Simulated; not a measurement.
# Structures of Hf3Ge: which is lowest?

Plane-wave DFT with scalar-relativistic PAW potentials, cutoff 420 eV, Γ-centred meshes chosen by cell and gap, Gaussian smearing with energies taken to zero width. Every cell was relaxed (cell and atoms) in a run of its own, within the symmetry of its start. Functional: PBE.

Relaxed structures (starts from databases or built by putting these elements on another compound's sites):
A. Fm-3m, 4 atoms in the computed cell, a = 6.842 Å; sites (symmetry × multiplicity) Hf -43m × 8 + m-3m × 4, Ge m-3m × 4; start: built
B. Pm-3m, 4 atoms in the computed cell, a = 4.310 Å; sites (symmetry × multiplicity) Hf 4/mm.m × 3, Ge m-3m × 1; start: built

**Question.** Rank them by energy. Could pressure change the order?

**Answer.**
```csv
structure,group,E − E(lowest) (meV/atom),V (Å³/atom),gap on mesh (eV)
B,Pm-3m,0.0,20.02,0.00
A,Fm-3m,270,20.02,0.00
```

B is lowest, 270 meV/atom under A. The two lowest differ in volume by under 3 %, too little for a first-order estimate of what pressure does to that pair (other pairs aren't weighed here); with rigid cells even 3 % in favour of the higher one would need about 72 GPa. Other structures may lie lower than all of these, and vibrations aren't counted.

Spin-orbit coupling is left out, which matters for the bands of heavy elements.

Timing: of two timed runs behind this (PBE cell relaxation; inputs of 4 atoms), the shorter took 95 s of wall time and the longer 1.7 min, on one thread of Intel Xeon Platinum 8488C (Sapphire Rapids). Launch command: `dft run input.yaml --threads 1 --pin off --max-ram 2560MiB --backend cpu --events-out ev --progress --plain --runs-dir out`. The hosts were shared, and the program was a development build.
